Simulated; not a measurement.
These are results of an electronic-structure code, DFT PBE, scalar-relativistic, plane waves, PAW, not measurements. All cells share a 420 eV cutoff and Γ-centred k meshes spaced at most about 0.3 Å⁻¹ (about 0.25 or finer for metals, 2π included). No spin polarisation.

Each guess is relaxed in cell and atoms at zero pressure, on a coarse mesh first where it starts far from rest and then on a converged one. The steps can't lower the symmetry of the start, but it can rise. Energies are static (0 K, no zero-point motion).

Two unrelaxed guesses for SrInH3:

Guess 1.

```yaml
crystal:
  lattice:
    - [4.29511, 0.00000, 0.00000]
    - [0.00000, 4.29511, 0.00000]
    - [0.00000, 0.00000, 4.29511]
  atoms:
    - { symbol: Sr, position: [0.00000, 0.00000, 0.00000] }
    - { symbol: In, position: [0.50000, 0.50000, 0.50000] }
    - { symbol: H, position: [0.50000, 0.50000, 0.00000] }
    - { symbol: H, position: [0.00000, 0.50000, 0.50000] }
    - { symbol: H, position: [0.50000, 0.00000, 0.50000] }
```

Guess 2.

```yaml
crystal:
  lattice:
    - [4.03447, 0.00000, 0.00000]
    - [0.00000, 4.03447, 0.00000]
    - [0.00000, 0.00000, 4.53417]
  atoms:
    - { symbol: Sr, position: [0.50000, 0.50000, 0.50000] }
    - { symbol: In, position: [0.00000, 0.00000, 0.00000] }
    - { symbol: H, position: [0.00000, 0.00000, 0.50000] }
    - { symbol: H, position: [0.00000, 0.50000, 0.00000] }
    - { symbol: H, position: [0.50000, 0.00000, 0.00000] }
```

Question: Which guess leads to the lower structure, and by how much?

Answer: Both fall into one structure. Guess 1: Pm-3m at 15.8 Å³/atom → Pm-3m (cubic perovskite type) at 15.6 Å³/atom; Guess 2: P4/mmm at 14.8 Å³/atom → Pm-3m (cubic perovskite type) at 15.6 Å³/atom. Conventional cell: a = 4.272 Å. Around Sr lie 12 H at 3.02 Å and 8 In at 3.70 Å; around In lie 6 H at 2.14 Å and 8 Sr at 3.70 Å; H has 2 In at 2.14 Å, 4 Sr at 3.02 Å and 8 H at 3.02 Å.

Space group Pm-3m (No. 221). a = 4.272 Å, b = 4.272 Å, c = 4.272 Å, α = 90.00°, β = 90.00°, γ = 90.00°
| atom | site | symmetry | x | y | z |
| --- | --- | --- | --- | --- | --- |
| Sr | 1a | m-3m | 0.0000 | 0.0000 | 0.0000 |
| In | 1b | m-3m | 0.5000 | 0.5000 | 0.5000 |
| H | 3c | 4/mm.m | 0.5000 | 0.5000 | 0.0000 |

Ends held by symmetry can be saddle points. This end isn't the lowest form computed: that has space group P4mm (No. 99) and lies 64 meV/atom below it. Even the lowest of the cells shown lies +0.08 eV/atom against the elements. Some candidate types were left out of the draw beforehand, so a known form may be missing.
